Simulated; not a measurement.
**Notes on H$_{4}$NCl**

```
N Cl H
1.0
     5.62364    0.02226   -0.01593
     0.02226    5.55429    0.08861
    -0.01131    0.06291    3.95777
N Cl H
2 2 8
Direct
  0.99809 0.99901 0.99806
  0.49790 0.50219 0.99473
  0.99205 0.50534 0.46464
  0.49767 0.99501 0.54511
  0.99023 0.14826 0.14682
  0.35111 0.50473 0.15887
  0.00081 0.85148 0.15614
  0.65450 0.50269 0.14414
  0.49311 0.35371 0.84492
  0.84872 0.01199 0.85511
  0.50611 0.64655 0.85118
  0.15171 0.99718 0.84970
```

The numbers come from plane-wave PAW DFT: PBE, no spin polarisation, 420 eV, 3×3×5 (shifted by 0, 0.5, 0.5 steps) k points, fermi-dirac occupations (width 0.1 eV). Nothing was relaxed.

(1) What is the band gap?

(2) Is it stable against the elements?

(3) Which orbitals make up the band edges?

(4) Give the Bader charges.

(5) What does the stress say?

Origin: a cell with some sites substituted, so it need not be a known compound. Caveats: an odd or shifted mesh can miss the band edges, so this level's true gap may be smaller; atoms or cell far from equilibrium.

Answers

(1) The gap on the k mesh is 5.41 eV; the mesh may miss the band edges, so the true gap of this level can be smaller.

(2) -0.59 eV an atom against the elements' usual phases (free molecules for gases, crystals otherwise, with no correction for O₂ or N₂), so it is bound against them; other compounds may still compete. Relaxing would lower it.

(3) Within 0.7 eV of the edges, the states project mainly on Cl p (95 %) below the gap and on H s (55 %) and N s (24 %) above it.

(4) Bader charges in e: H +0.47, N -1.12, Cl -0.77. In the mean H gives up most and N takes most.

(5) The pressure is 1.9 GPa (compression positive), so with the atoms held at these fractions the cell would first expand; the forces are large, so a full relaxation may end otherwise. The principal stresses -1.7, 0.8, 6.5 GPa differ, so its shape would change too.

Time and hardware: the run behind this (12 atoms in its input) needed 1.7 min of wall time on 2 threads (processor not recorded). The program was a development build.
